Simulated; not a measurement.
Method: DFT PBE, scalar-relativistic, plane waves, PAW. All cells share a 420 eV cutoff and Γ-centred k meshes spaced at most about 0.3 Å⁻¹ (about 0.25 or finer for metals, 2π included). Spin is collinear.

Temperature and zero-point effects are left out.

Two forms of ScTiF₅ were relaxed alike.

1. (parallel moments up to 1.0 μB)

```
Sc Ti F
1.0
    -1.91659    3.35902    4.04605
     1.91659   -3.35902    4.04605
     1.91659    3.35902   -4.04605
Sc Ti F
1 1 5
Direct
  0.50000 0.50000 0.00000
  0.00000 0.00000 0.00000
  0.74615 0.74615 0.00000
  0.00000 0.50000 0.50000
  0.25385 0.25385 0.00000
  0.31547 0.00000 0.31547
  0.68453 0.00000 0.68453
```

2. (parallel moments up to 0.8 μB)

```
Sc Ti F
1.0
     5.67668    0.00000    0.00000
     0.00000    5.67668    0.00000
     0.00000    0.00000    3.89277
Sc Ti F
1 1 5
Cartesian
  0.0000 0.0000 1.9464
  2.8383 2.8383 1.9464
  4.2528 4.2528 1.9464
  1.4239 1.4239 1.9464
  1.4239 4.2528 1.9464
  4.2528 1.4239 1.9464
  2.8383 2.8383 0.0000
```

**Question.** Which form is favoured at zero pressure, and by what margin per atom?

**Answer.** Cell 1 is lower, by 9 meV/atom. Cell 1 has space group Immm (No. 71), 14.9 Å³/atom and no gap on its mesh; cell 2 has space group P4/mmm (No. 123), 17.9 Å³/atom and no gap. Counting F atoms around Sc and Ti (those within 1.25 times the shortest such distance or 1.15 times the sum of covalent radii, 1.27 where that leaves under three; a plus sign parts nearer from farther groups), cell 1 has Sc 2+4, Ti 6 and cell 2 has Sc 4, Ti 6. The denser one is the lower, and pressure would at first widen the difference. In cell 1, Sc has 2 F at 1.99 Å and 4 F at 2.28 Å; around Ti lie 2 F at 1.92 Å and 4 F at 2.05–2.12 Å; F on a site of symmetry mm2 is surrounded by 1 Sc at 1.99 Å and 1 Ti at 2.05 Å; 2 more sites not described. In cell 2, Sc is surrounded by 4 F at 2.01 Å; Ti has 6 F at 1.95–2.00 Å; F on a site of symmetry m2m is surrounded by 1 Ti at 2.00 Å and 1 Sc at 2.01 Å; 1 more site not described. Both come from invented guesses. The lowest form computed isn't among them: it has space group C2/c (No. 15), 14.8 Å³/atom and lies 39 meV/atom below the best shown.

For metals, differences of a few meV/atom aren't resolved. In such compounds of Ti a zero gap at this level may well be an artefact, since no Hubbard U is applied. The magnetic state reached may not be the lowest. Cells relaxed within their symmetry can be saddle points. Some candidate types were left out of the draw beforehand, so a known form may be missing.
